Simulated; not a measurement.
H started on an O site in cubic perovskite BaZrO3, 40 atoms, charge +1

All numbers come from an electronic-structure code (PAW, plane waves, no spin–orbit coupling) at the single k point (¼, ¼, ¼) without its symmetry partners. The atoms were relaxed with PBEsol in a fixed cell; other functionals are single points on those atoms unless said otherwise. The valence top and gap of the host come from its small cell on a dense mesh, with the band extrema sought between the mesh points, lined up by the mean potential, PBEsol gap 3.17 eV, HSE06 gap 4.74 eV. The charge correction uses an assumed dielectric constant of 40.

Relaxed structure:

```
CELL_PARAMETERS angstrom
8.36196 0.00000 0.00000
0.00000 8.36196 0.00000
0.00000 0.00000 8.36196
ATOMIC_POSITIONS crystal
Ba 0.99460 0.99492 0.99941
Ba 0.99692 0.99706 0.49933
Ba 0.99485 0.50479 0.00003
Ba 0.99685 0.50298 0.49959
Ba 0.50597 0.99438 0.99997
Ba 0.50198 0.99739 0.49965
Ba 0.50652 0.50613 0.99977
Ba 0.50231 0.50296 0.50045
Zr 0.25116 0.24973 0.24083
Zr 0.25146 0.25001 0.75878
Zr 0.25006 0.74999 0.25128
Zr 0.24998 0.75027 0.74836
Zr 0.74966 0.25011 0.25123
Zr 0.74997 0.25005 0.74830
Zr 0.74998 0.75014 0.25021
Zr 0.75004 0.75020 0.74933
O 0.26704 0.24660 0.99982
O 0.23676 0.75305 0.99980
O 0.26386 0.74714 0.49986
O 0.73634 0.25294 0.99983
O 0.76479 0.24722 0.49977
O 0.76330 0.74720 0.99981
O 0.73777 0.75304 0.49977
O 0.00313 0.25033 0.24435
O 0.00307 0.25017 0.75509
O 0.00007 0.74997 0.26138
O 0.00011 0.75042 0.73825
O 0.49747 0.25043 0.27286
O 0.49743 0.25022 0.72615
O 0.49989 0.75020 0.23429
O 0.50005 0.75024 0.76515
O 0.24980 0.00295 0.26297
O 0.24976 0.00289 0.73723
O 0.25011 0.49733 0.25635
O 0.24982 0.49726 0.74323
O 0.75001 0.00014 0.24448
O 0.74989 0.00029 0.75532
O 0.74964 0.50004 0.25063
O 0.75013 0.50012 0.74899
H 0.23634 0.25313 0.49983
```

Chemical potentials μ are those of reference phases of the elements at zero temperature by the same functional (the usual solids, diamond for C, grey Sn, and the molecules H2, N2, O2, F2, Cl2, Br2 and S8).

| functional | E(defect) − E(host) − Σ nμ + q·E_VBM (eV) | monopole (eV) | alignment (eV) | formation energy at E_F = VBM (eV) | moment (μB) | wall time, shared host |
| --- | --- | --- | --- | --- | --- | --- |
| PBEsol | 2.06 | 0.06 | -0.18 | 1.94 | 0 (no spin) | 33 s on 8 threads of Neoverse-V1 (relaxation) |

Q: Estimate the formation energy and moment that HSE06 gives on these atoms.

A: 1.00 eV at E_F = VBM (1.12 eV before the monopole term 0.06 eV and the alignment -0.18 eV), moment 0 (no spin).

Q: How does the monopole term follow by hand for this cubic cell?

A: q²·α·e²/(4πε₀)/(2εL) with the Madelung constant α = 2.837 and e²/4πε₀ = 14.40 eV·Å: 1 × 2.837 × 14.40 / (2 × 40 × 8.362) = 0.06 eV.

HSE06 one-electron levels near the gap (the ten most localised at most), from the host's valence top, not corrected for the charge's images:

| level (eV) | spin | filling | atoms sharing it | element of the atom with most weight |
| --- | --- | --- | --- | --- |
| -0.24 | both | 2.00 | 16.6 | spread |
| -0.22 | both | 2.00 | 22.1 | spread |
| -0.19 | both | 2.00 | 19.2 | spread |
| -0.14 | both | 2.00 | 17.3 | spread |
| -0.14 | both | 2.00 | 17.3 | spread |

All elements are taken at their own reference at once; growth conditions shift these energies, within the limits that competing phases set.

The ideal cubic host may itself distort, and that gain is in these energies.

One k point and a cell of this size can leave errors of several tenths of an eV in such numbers.
